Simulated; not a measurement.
An input for a plane-wave PAW code:

```yaml
crystal:
  lattice:
    - [0.0, 7.0833024884, 7.0833024884]
    - [7.0833024884, 0.0, 7.0833024884]
    - [7.0833024884, 7.0833024884, 0.0]
  atoms:
    - { symbol: Th, position: [0.0, 0.0, 0.0] }
    - { symbol: Sb, position: [0.125, 0.125, 0.125] }
    - { symbol: Th, position: [0.0, 0.0, 0.5] }
    - { symbol: Sb, position: [0.125, 0.125, 0.625] }
    - { symbol: Th, position: [0.0, 0.5, 0.0] }
    - { symbol: Sb, position: [0.125, 0.625, 0.125] }
    - { symbol: Th, position: [0.0, 0.5, 0.5] }
    - { symbol: Sb, position: [0.125, 0.625, 0.625] }
    - { symbol: Th, position: [0.5, 0.0, 0.0] }
    - { symbol: Sb, position: [0.625, 0.125, 0.125] }
    - { symbol: Th, position: [0.5, 0.0, 0.5] }
    - { symbol: Sb, position: [0.625, 0.125, 0.625] }
    - { symbol: Th, position: [0.5, 0.5, 0.0] }
    - { symbol: Sb, position: [0.625, 0.625, 0.125] }
    - { symbol: Th, position: [0.5, 0.5, 0.5] }
    - { symbol: Sb, position: [0.625, 0.625, 0.625] }
basis:
  ecutwfc: 420
  ecutrho_ratio: 4
kpoints:
  mp_grid: { grid: [3, 3, 3] }
hamiltonian:
  xc: pbe
scf:
  occupations: { method: gaussian, width: 0.05 }
output:
  forces: true
  stress: true
  eigenvalues: true
```

This is a trial structure; measured cells of the compound in the Crystallography Open Database are in space group Fm-3m (rock salt).

What the program printed, in part:

```
Pseudopotentials: kind: paw
Pseudopotential: Th, paw, valence charge 12, recommended cutoff 420 eV (normal), Th.paw
Pseudopotential: Sb, paw, valence charge 15, recommended cutoff 420 eV (normal), Sb.paw
Crystal: 16 atoms, lattice volume = 710.784 Å³
Basis set: ecut = 420 eV, 13851 PW (Γ), exchange–correlation on 144×144×144 points (8 copies of the dense FFT grid, shifted against one another)
Bands: 130, of which v1, the nominal top of the filled ones, is band 108 counted from 1 (107 counted from 0)
Symmetry: 192 space group operations
Space group: F-43m (ITA 216), of the structure as read, at distance tolerance 8.9e-5 Å
k-points: 4 of 27 (time reversal used)
Initial density: superposition of atomic densities (neutral atoms: chi_scale 0, normalization atom), corrected by the library's trained network
Initial wavefunctions: pseudopotential atomic-orbital guess
Functional: x = pbe(κ = 0.804, μ = 0.21951), c = pbe(β = 0.06672)
```

SCF trace (energy estimate counted from the last row):
| iteration | ΔE (eV) | density residual (eV) |
| --- | --- | --- |
| 1 | -0.059 | 3.57e-1 |
| 2 | -0.030 | 1.08e-1 |
| 3 | 4.2e-04 | 7.50e-3 |
| 4 | -1.5e-04 | 8.17e-4 |
| 5 | -2.3e-04 | 2.55e-5 |
| 6 | 0.000 | 1.98e-6 |
| 7 | 0.000 | 1.11e-7 |
| 8 | 0.000 | 2.40e-9 |

```
SCF 1 converged in 8 iterations: F = -157746.169247 eV  dr2 = 2.40e-9
SCF converged after 8 iterations
Free energy (F): -157746.169247 eV
E sigma→0 (E₀):  -157746.153275 eV
Entropy (-TS):   -0.031945 eV (-1.997 meV/atom)
Fermi energy:    8.445616 eV
--- Forces (eV/Å), atoms counted from 1 ---
  atom   1  Th     0.00000000     0.00000000     0.00000000
  atom   2  Sb     0.00000000     0.00000000     0.00000000
  atom   3  Th     0.00000000     0.00000000     0.00000000
  atom   4  Sb     0.00000000     0.00000000     0.00000000
  atom   5  Th     0.00000000     0.00000000     0.00000000
  atom   6  Sb     0.00000000     0.00000000     0.00000000
  atom   7  Th     0.00000000     0.00000000     0.00000000
  atom   8  Sb     0.00000000     0.00000000     0.00000000
  atom   9  Th     0.00000000     0.00000000     0.00000000
  atom  10  Sb     0.00000000     0.00000000     0.00000000
  atom  11  Th     0.00000000     0.00000000     0.00000000
  atom  12  Sb     0.00000000     0.00000000     0.00000000
  atom  13  Th     0.00000000     0.00000000     0.00000000
  atom  14  Sb     0.00000000     0.00000000     0.00000000
  atom  15  Th     0.00000000     0.00000000     0.00000000
  atom  16  Sb     0.00000000     0.00000000     0.00000000
--- Stress (GPa, compression-positive) ---
       -0.032344       0.000000       0.000000
        0.000000      -0.032344       0.000000
        0.000000       0.000000      -0.032344
  P = ⅓ Tr σ = -0.0323 GPa (-0.323 kbar)
```

In short (PBE): pressure 0.0 GPa, gap on the mesh zero (metallic).

Spin–orbit coupling, which matters for such heavy elements, is left out. The k-mesh is coarse, so small energy differences aren't converged.

Run time: a run of the PBE single point behind this (16 atoms in its input) needed 24 s of wall time on 2 threads (processor not recorded). The program was a development build.
